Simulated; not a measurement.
These are results of DFT PBE, scalar-relativistic, plane waves, PAW, not measurements. All cells share a 420 eV cutoff and Γ-centred k meshes spaced at most about 0.3 Å⁻¹ (about 0.25 or finer for metals, 2π included). Cells run with spin keep no moment; the others have no spin polarisation.

Temperature and zero-point effects are left out.

Compare these two cells of Te3MoPt, each relaxed at this level.

A.

```yaml
crystal:
  lattice:
    - [3.18827, 1.84075, 3.88439]
    - [-3.18827, 1.84075, 3.88439]
    - [0.00000, -3.68150, 3.88439]
  atoms:
    - { symbol: Te, position: [0.50000, 0.50000, 0.00000] }
    - { symbol: Te, position: [0.00000, 0.50000, 0.50000] }
    - { symbol: Te, position: [0.50000, 0.00000, 0.50000] }
    - { symbol: Mo, position: [0.50000, 0.50000, 0.50000] }
    - { symbol: Pt, position: [0.00000, 0.00000, 0.00000] }
```

B.

```yaml
crystal:
  lattice:
    - [4.13410, 0.00000, 0.00000]
    - [0.00000, 4.13410, 0.00000]
    - [0.00000, 0.00000, 8.29058]
  atoms:
    - { symbol: Te, position: [0.50000, 0.50000, 0.07231] }
    - { symbol: Te, position: [0.00000, 0.50000, 0.55027] }
    - { symbol: Te, position: [0.50000, 0.00000, 0.55027] }
    - { symbol: Mo, position: [0.50000, 0.50000, 0.76481] }
    - { symbol: Pt, position: [0.00000, 0.00000, 0.90425] }
```

Task: Which form is favoured at zero pressure, and by what margin per atom?

Result: B is lower, by 0.40 eV/atom. A has space group R-3m (No. 166), 27.4 Å³/atom and no gap on its mesh; B has space group P4mm (No. 99), 28.3 Å³/atom and no gap. Counting Te atoms around Mo and Pt (those within 1.25 times the shortest such distance or 1.15 times the sum of covalent radii; a plus sign parts nearer from farther groups; the shortest distance is added where it is long for a bond), A has Mo 6, Pt 6 and B has Mo 5, Pt 4+4 from 3.2 Å. B holds Te–Te nets (shortest 2.92 Å); in A the shortest Te–Te distance is 3.19 Å, near bonding range too. Even the lower one lies +0.39 eV/atom against the reference forms of the elements (uncorrected), so neither is stable at this level. In A, Te has 2 Mo at 2.68 Å, 4 Te at 3.19 Å and 2 Pt at 3.19 Å; Mo has 6 Te at 2.68 Å; Pt is surrounded by 6 Te at 3.19 Å. In B, Te on a site of symmetry 4mm is surrounded by 1 Mo at 2.55 Å and 4 Pt at 3.24 Å; Mo has 1 Te at 2.55 Å, 4 Te at 2.73 Å and 4 Pt at 3.14 Å; Pt is surrounded by 4 Mo at 3.14 Å, 4 Te at 3.24 Å, 4 Te at 3.59 Å and 4 Pt at 4.13 Å; 1 more site not described. Both come from invented guesses.

Weakly bound directions are ill-defined at this level, which has no dispersion term (P4mm), and this can change margins and order among such cells. Spin–orbit coupling, which can matter for Pt and Te, is left out. Cells relaxed within their symmetry can be saddle points.
